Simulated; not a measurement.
An ordered 8-atom cell of Al3InSb4 on the zincblende lattice (P-43m), relaxed with r2SCAN in a PAW code: space group P-43m (No. 215), cubic; a = 6.267 Å in the conventional setting, 30.77 Å³ an atom. Al is surrounded by 4 Sb at 2.69 Å; Sb is surrounded by 3 Al at 2.69 Å and 1 In at 2.80 Å; In is surrounded by 4 Sb at 2.80 Å. The primitive cell holds 8 atoms in 246.16 Å³. No magnetic order and no zero-point or thermal motion; the cell was built from a prototype and may be hypothetical.

Computed values: Without spin-orbit coupling PBE's valence top is a threefold level at Γ and the gap is 0.876 eV; with it the level splits into four states above two, Δ₀ = 0.681 eV apart. r2SCAN's ε∞ is 11.13.

**What is the density?** The cell holds 3 Al, 4 Sb, 1 In: M = 3×26.982 + 4×121.760 + 1×114.818 = 682.80 u in V = 246.16 Å³. ρ = 1.66054 × M/V = 1.66054 × 682.80/246.16 = 4.606 g/cm³, for the static r2SCAN lattice.

**If the centre of gravity stays and the conduction band doesn't move, what gap follows with spin-orbit coupling?** The fourfold level rises by Δ₀/3 = 0.227 eV and the twofold one falls by 2Δ₀/3, so E_g ≈ 0.876 − 0.227 = 0.649 eV. The PBE+SOC run gives 0.669 eV, +0.021 eV from the estimate.

**What refractive index and reflectivity at normal incidence follow, below the gap and above the phonons?** n = √11.13 = 3.336; R = ((n − 1)/(n + 1))² = (2.336/4.336)² = 29.0 % a face.

Only the levels marked +SOC include spin-orbit coupling.

For a response run the program warns that the ground state's bands aren't all converged, so ε∞ carries an extra error.

Timing: 5 timed runs behind this (inputs of 8 atoms) needed 6 to 60 s of wall time each (median 19 s), on 2 threads of AMD EPYC 7R13 (Zen 3), plus one NVIDIA H100 GPU for 2 of the runs. For example: PBE band structure, 17 s on 2 threads; PBE relaxation, 19 s on 2 threads; r2SCAN relaxation, 37 s on 2 threads. Each time covers all that its run computed. The hosts were shared, and the program was a development build.
